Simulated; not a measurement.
**RhO₂, relaxation**

Run with:

```bash
dft run input.yaml --threads 2 --pin off --max-ram 4096MiB --backend cpu --events-out ev --progress --plain --runs-dir out
```

input.yaml:

```yaml
crystal:
  lattice:
    - [4.67702574, 0.0, 0.0]
    - [0.0, 4.67702574, 0.0]
    - [0.0, 0.0, 3.07445071]
  atoms:
    - { symbol: Rh, position: [0.0, 0.0, 0.0], spin: 5.0 }
    - { symbol: Rh, position: [0.5, 0.5, 0.5], spin: 5.0 }
    - { symbol: O, position: [0.304, 0.304, 0.0] }
    - { symbol: O, position: [0.696, 0.696, 0.0] }
    - { symbol: O, position: [0.804, 0.196, 0.5] }
    - { symbol: O, position: [0.196, 0.804, 0.5] }
kpoints:
  mp_grid: { grid: [5, 5, 8], shift: [0, 0, 0] }
magnetization:
  spin_polarized: true
scf:
  occupations: { method: fermi_dirac, width: 0.0388 }
  lower_state_search: "off"
hamiltonian:
  pseudopotentials: { kind: paw }
  xc: lda
  hubbard:
    projectors: all-electron-ortho-atomic
    sites: [{ species: Rh, l: d, u_eff: 3.62 }]
basis:
  ecutwfc: 420
  fft_grid_basis: typed
relax:
  max_steps: 60
  cell: { p_target: 0.0 }
  f_tol: 0.03
output:
  forces: true
  stress: true
  eigenvalues: true
  bader: true
  populations: true
  elf: true
  write_potential: true
  volumetric_format: npy
  dos:
    e_range: [-12, 8]
    de: 0.05
    projected: { site_lists: { O: [O], Rh: [Rh] } }
checkpoint:
  read: saved_state
```

Origin of the cell: a known structure type with other elements, at an estimated volume, so it need not be a known compound.

The saved state is a converged single point of the same cell.

Steps («new basis» is an SCF on plane waves selected anew at the same cell):

```
step  ΔF (meV/atom)  max force component (eV/Å)  P (GPa)  volume (Å³)  SCF iterations   step was
   1            0.0                       0.120   -22.61        67.25              18   accepted
   2         -100.3                       0.015    -5.23        61.51              17   accepted
   3         -105.0                       0.000     1.47        60.06              10   accepted
   4         -104.8                       0.000    -0.05        60.37               9   accepted
   5         -104.8                       0.000     0.00        60.36               7   accepted
   6         -100.2                       0.000    -0.77        60.36               8  new basis
   7         -100.5                       0.001     0.01        60.19              10   accepted
   8         -100.3                       0.001    -0.01        60.19               5  new basis
```

Step 1, with forces in eV/Å:

```xyz
6
Lattice="4.677 0.000 0.000 0.000 4.677 0.000 0.000 0.000 3.074" Properties=species:S:1:pos:R:3:forces:R:3 pbc="T T T" step=1
Rh    0.000    0.000    0.000    0.000    0.000    0.000
Rh    2.339    2.339    1.537    0.000    0.000    0.000
O     1.422    1.422    0.000    0.120    0.120    0.000
O     3.255    3.255    0.000   -0.120   -0.120    0.000
O     3.760    0.917    1.537    0.120   -0.120    0.000
O     0.917    3.760    1.537   -0.120    0.120    0.000
```

Step 2, with forces in eV/Å:

```xyz
6
Lattice="4.475 0.000 0.000 0.000 4.475 0.000 0.000 0.000 3.072" Properties=species:S:1:pos:R:3:forces:R:3 pbc="T T T" step=2
Rh    0.000    0.000    0.000    0.000    0.000    0.000
Rh    2.237    2.237    1.536    0.000    0.000    0.000
O     1.373    1.373    0.000    0.015    0.015    0.000
O     3.102    3.102    0.000   -0.015   -0.015    0.000
O     3.610    0.865    1.536    0.015   -0.015    0.000
O     0.865    3.610    1.536   -0.015    0.015    0.000
```

Step 3, with forces in eV/Å:

```xyz
6
Lattice="4.437 0.000 0.000 0.000 4.437 0.000 0.000 0.000 3.050" Properties=species:S:1:pos:R:3:forces:R:3 pbc="T T T" step=3
Rh    0.000    0.000    0.000    0.000    0.000    0.000
Rh    2.219    2.219    1.525    0.000    0.000    0.000
O     1.361    1.361    0.000    0.000    0.000    0.000
O     3.077    3.077    0.000    0.000    0.000    0.000
O     3.579    0.858    1.525    0.000    0.000    0.000
O     0.858    3.579    1.525    0.000    0.000    0.000
```

Step 6, with forces in eV/Å:

```xyz
6
Lattice="4.445 0.000 0.000 0.000 4.445 0.000 0.000 0.000 3.054" Properties=species:S:1:pos:R:3:forces:R:3 pbc="T T T" step=6
Rh    0.000    0.000    0.000    0.000    0.000    0.000
Rh    2.223    2.223    1.527    0.000    0.000    0.000
O     1.363    1.363    0.000    0.000    0.000    0.000
O     3.082    3.082    0.000    0.000    0.000    0.000
O     3.586    0.859    1.527    0.000    0.000    0.000
O     0.859    3.586    1.527    0.000    0.000    0.000
```

Step 8, with forces in eV/Å:

```xyz
6
Lattice="4.439 0.000 0.000 0.000 4.439 0.000 0.000 0.000 3.055" Properties=species:S:1:pos:R:3:forces:R:3 pbc="T T T" step=8
Rh    0.000    0.000    0.000    0.000    0.000    0.000
Rh    2.219    2.219    1.527    0.000    0.000    0.000
O     1.362    1.362    0.000   -0.001   -0.001    0.000
O     3.077    3.077    0.000    0.001    0.001    0.000
O     3.581    0.858    1.527   -0.001    0.001    0.000
O     0.858    3.581    1.527    0.001   -0.001    0.000
```

```yaml
Free_energy_lowered_by: 100.3 meV/atom
Volume_change: -10.50 %
Final_pressure: -0.01 GPa
Relaxation_steps_listed: 8
Gap_on_the_mesh: none (metal)
```

Caveats: a starting moment was lost; no moments, though an odd count or open d shells may carry them; the relaxation held the start's symmetry, so the end may be a saddle point.

Time: 67 s on 2 threads of Intel(R) Xeon(R) Platinum 8488C (Sapphire Rapids) (shared host), peak memory 0.54 GiB, from a saved density.
